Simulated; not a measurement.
**BaSi, a known structure type with other elements, at an estimated volume**

```
Ba Si
1.0
     4.99733    0.00000    0.00000
     2.49866   -5.90054    0.00000
     0.00000    0.00000   -4.24827
Ba Si
2 2
Direct
  0.14000 0.72000 0.75000
  0.86000 0.28000 0.25000
  0.43600 0.12800 0.75000
  0.56400 0.87200 0.25000
```

Single point with PBE, no spin polarisation. Cutoff 420 eV, PAW datasets, 7×7×8 Γ-centred k mesh, fermi-dirac filling (width 0.1 eV).

What is the formation energy?

-0.43 eV an atom against the elements' usual phases (free molecules for gases, crystals otherwise, with no correction for O₂ or N₂), so it is bound against them; other compounds may still compete. Relaxing would lower it.

What does the stress say?

The pressure is 0.1 GPa (compression positive), so with the atoms held at these fractions the cell is close to zero pressure. The principal stresses -1.3, 0.6, 1.0 GPa differ, so its shape would change too.

How is the charge shared?

Bader charges in e: Ba +1.05, Si -1.05. In the mean Ba gives up most and Si takes most.

Where is the largest force?

The largest is on Si3 (and as large on other atoms): 0.61 eV/Å, components (0.00, 0.61, 0.00). It makes 55° with the line to a nearest neighbour, Si4 at 2.61 Å.

Is there a gap?

It is a metal, with about 0.77 states/eV a cell as the mean within 0.25 eV of the Fermi level.

Origin: a known structure type with other elements, at an estimated volume, so it need not be a known compound.

The run behind this (4 atoms in its input) needed 45 s (wall time) on one thread (processor not recorded). The program was a development build.
